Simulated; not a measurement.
Input and output of a single-point calculation on a free-standing buckled honeycomb monolayer of As (r2SCAN). The cell was relaxed with r2SCAN and then strained (in-plane biaxial -4.0 %), with the atoms relaxed again with r2SCAN; k points keep the names of the unstrained zone.

Input file:
```yaml
crystal:
  lattice:
    - [3.4319053094, 0.0, 0.0]
    - [-1.7159526547, 2.9721171813, 0.0]
    - [0.0, 0.0, 26.4156438]
  atoms:
    - { symbol: As, position: [0.3333333333, 0.6666666667, 0.3199093076] }
    - { symbol: As, position: [0.6666666667, 0.3333333333, 0.373158105] }
  periodic: [true, true, false]
kpoints:
  mp_grid: { grid: [12, 12, 1] }
  band_path:
    path:
      - [0.0, 0.0, 0.0]
      - [0.5, 0.0, 0.0]
      - [0.3333333333, 0.3333333333, 0.0]
      - [0.0, 0.325521, 0.0]
    npoints: 1
hamiltonian:
  xc: r2scan
scf:
  occupations: { method: fixed }
  n_extra_bands: 4
output:
  forces: true
  stress: true
  eigenvalues: true
```

Command: `dft run input.yaml --threads 2 --pin off --max-ram 20275MiB --backend cpu --events-out ev --progress --plain --runs-dir out`. Wall time 6.5 s on 2 threads of AMD EPYC 7R13 Processor (Zen 3), on a shared host, load about 2.5 per core; peak host memory 1.3 GiB.

Output, abridged:
```
Functional definition: r2SCAN
Crystal: 2 atoms, lattice volume = 269.440 Å³
Basis set: ecut = 500 eV, 6877 PW (Γ)
Bands: 19, of which v1, the nominal top of the filled ones, is band 15 counted from 1 (14 counted from 0)
Symmetry: 12 space group operations
Space group: P-3m1 (ITA 164)
k-points: 19 of 144
SCF converged after 6 iterations
Free energy (F): -9729.043119 eV
Fermi energy:    -5.108727 eV
--- Per-component energies (eV) ---
  E_band       = -937.898955
  E_kinetic    = 206.399022
  E_local      = -48302.523251
  E_nonlocal   = -1340.321338
  E_hartree    = 24108.331901
  E_xc         = -148.675433
  E_vxc        = -169.571519
  E_paw        = -3694.205648
  E_vpaw       = 442.207636
  E_vtau       = 9.241630
  E_ewald      = 19444.866458
  E_core_change = -2.914816
--- 2D stress c σ (N/m, compression-positive) ---
        3.434154       0.000000       0.000000
        0.000000       3.434154       0.000000
        0.000000       0.000000       0.000000
  P = ½ c Tr σ = 3.4342 N/m
--- Band table (eV; the first three rows and the last of 19) ---
  k-point 0: bands = […, -41.2075, -20.3629, -13.2412, -6.5292, -5.1087, -5.1087, -2.1238, -1.2961, -1.2961, -0.1623]
  k-point 1: bands = […, -41.2076, -20.2513, -13.1892, -6.4631, -6.1173, -5.3759, -1.8402 (-1.8402°), -1.1461 (-1.1461°), -1.0376, 0.0418]
  k-point 2: bands = […, -41.2080, -19.9189, -13.0779, -7.7824, -6.2988, -5.9538, -2.5808, -0.5678 (-0.5678°), -0.3621, 0.4374]
  k-point 18: bands = […, -41.2131, -15.9971, -15.9971, -10.5325, -7.8076, -7.8076, -3.5729, -0.4035, -0.4035, 3.3802]
```

The rows of the band table are 0: (0, 0, 0) = Γ, 1: (0, 0.083, 0), 2: (0, 1/6, 0), 18: (1/3, 1/3, 0) = K.

bands.tsv, columns around the gap (it counts bands from 0):
```tsv
# k_distance	band_10	band_11	band_12	band_13	band_14	band_15	band_16	band_17	band_18
# fermi_ev = -5.108727
# [0, 0, 0] at k_distance = 0.000000
# [0.5, 0, 0] at k_distance = 1.057022
# [0.3333333333, 0.3333333333, 0] at k_distance = 1.667294
# [0, 0.325521, 0] at k_distance = 2.380376
# levels_relative_to = fermi_ev
0.000	-15.254	-8.133	-1.421	0.000	0.000	2.985	3.813	3.813	4.946
1.057	-12.229	-10.044	-4.271	-2.333	-2.320	2.092	2.836	4.757	6.288
1.667	-10.888	-10.888	-5.424	-2.699	-2.699	1.536	4.705	4.705	8.489
2.380	-13.615	-8.439	-4.649	-1.887	-1.280	1.507	4.027	4.852	6.526
```
In order the rows are Γ, M, K, Γ–M (0.65).

With r2SCAN the valence top lies at Γ and the conduction bottom at Γ–M (0.65 of the way from Γ), 1.51 eV higher; the smallest vertical gap, at Γ–M (0.65 of the way from Γ), is 2.79 eV. The gap is the least over the mesh and the extra points. At this geometry r2SCAN finds +3.43 N/m, compression counted positive: its own equilibrium area is larger.

The calculation is spin-unpolarised, and the structure need not be a phase that has been made.

Spin-orbit coupling is left out.
